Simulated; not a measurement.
**Kick test of a cell of Rb3As**

The structure comes from a generated guess, relaxed at this level; another structure or a mixture of phases may lie lower.

These are results of DFT PBE, scalar-relativistic, plane waves, PAW, not measurements. Settings: cutoff 420 eV, Γ-centred mesh 6×6×6 on the computed 8-atom cell, Gaussian smearing of 0.01 eV; no spin polarisation.

The cell below (8 atoms, space group Pmmn (No. 59)) is relaxed within its symmetry.

```
Rb As
1.0
     6.05292    0.00000    0.00000
     0.00000    8.30902    0.00000
     0.00000    0.00000    6.50918
Rb As
6 2
Direct
  0.00000 0.24546 0.19119
  0.00000 0.75454 0.19119
  0.50000 0.74546 0.80881
  0.50000 0.25454 0.80881
  0.50000 0.00000 0.37432
  0.00000 0.50000 0.62568
  0.00000 0.00000 0.71190
  0.50000 0.50000 0.28810
```

For the test it was strained at random (σ = 1.5 % a component), the atoms were moved at random (σ = 0.10 Å), and all was relaxed again on a coarse 4×4×4 mesh (in the run’s order of axes) with 0.20 eV smearing, with no symmetry imposed.

Problem. Is the structure stable against such a distortion?

Solution. It returns, within 1 meV/atom of the unmoved cell on that mesh and with the same symmetry when read at 0.1 Å (P-1 at 0.01 Å, so small strains and shifts remain). So it is stable against the distortions that fit this cell and that this random move excites. Modes that don't fit the cell aren't tested.

Wall times with 8 atoms in the input, where recorded: PBE single point, 26 s; PBE cell relaxation (2 runs), 4.4 to 9.6 min each. They ran on one thread of Intel Xeon at 2.7 GHz. Launch command: `dft run input.yaml --threads 1 --pin off --max-ram 2560MiB --backend cpu --events-out ev --progress --plain --runs-dir out`. The times give a sense of scale, and aren't a controlled comparison. The hosts were shared, so the times are rough. The program was a development build.
